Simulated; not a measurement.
**Energy, volume and coordination in Si3B4**

The calculation used DFT PBE, scalar-relativistic, plane waves, PAW. All cells share a 420 eV cutoff and Γ-centred k meshes spaced at most about 0.3 Å⁻¹ (about 0.25 or finer for metals, 2π included). No spin polarisation.

All energies are static (0 K, no zero-point motion). Rows are sorted by volume; energies count from the lowest form computed. Coordination counts B atoms around Si (those within 1.25 times the shortest such distance or 1.15 times the sum of covalent radii).

```tsv
row	form	source	atoms	coordination	V (Å³/atom)	gap on mesh (eV)	ΔE (meV/atom)
1	Pm-3m	invented	7	Si 4	10.2	0	114
2	P6/mmm	invented	7	Si 4	10.7	0	63
3	Fm-3m	invented	14	Si 4	12.1	0	?
4	Pm-3n	invented	14	Si 4	13.6	0	476
5	P-43m	invented	7	Si 4	16.2	0	0
```

The cell of row 3:

```cif
data_structure
_symmetry_space_group_name_H-M 'Fm-3m'
_symmetry_Int_Tables_number 225
_cell_length_a 8.7823
_cell_length_b 8.7823
_cell_length_c 8.7823
_cell_angle_alpha 90.000
_cell_angle_beta 90.000
_cell_angle_gamma 90.000
_cell_volume 677.36
loop_
_atom_site_label
_atom_site_type_symbol
_atom_site_symmetry_multiplicity
_atom_site_Wyckoff_symbol
_atom_site_fract_x
_atom_site_fract_y
_atom_site_fract_z
_atom_site_occupancy
Si1 Si 24 d 0.25000 0.00000 0.75000 1
B1 B 32 f 0.10639 0.39361 0.60639 1
```

Question: How far above the lowest form does the open row lie?

Answer: 58 meV/atom, which puts it above row 5 and level, within the accuracy, with row 2. Counting B atoms around Si, row 3 and the lowest form (row 5) both have Si 4. Row 3 holds B–B units of three or more atoms (shortest 1.87 Å); in the lowest form (row 5) the shortest B–B distance is 2.11 Å, near bonding range too.

An observed structure of this formula, if there is one, may be missing.

For metals, differences of a few meV/atom aren't resolved. Cells relaxed within their symmetry can be saddle points. Some candidate types were left out of the draw beforehand, so a known form may be missing.

The count of four B neighbours around Si is the same in every row, so it can't explain the energy spread. Volume doesn't order the energies either: the roomiest form is lowest, but the next roomiest, Pm-3n, lies highest at 476 meV/atom. The difference more likely lies in the geometry around Si and in how boron makes up for its electron deficiency. In row 3 the B atoms form cubes, and each Si sits in a planar rectangle of B atoms, an unfavourable arrangement for an atom that prefers tetrahedral sp³ bonding. Boron has fewer valence electrons than orbitals, so the B–B contacts of 1.87 Å are best read as multicentre bonds, which probably recover part of that cost. The 2.11 Å contacts in the lowest form suggest weaker B–B interaction and a greater role for Si–B bonding. Being lowest here doesn't make P-43m a stable compound, since separation into silicon and the boron-rich, icosahedron-based borides typical of this system wasn't tested.
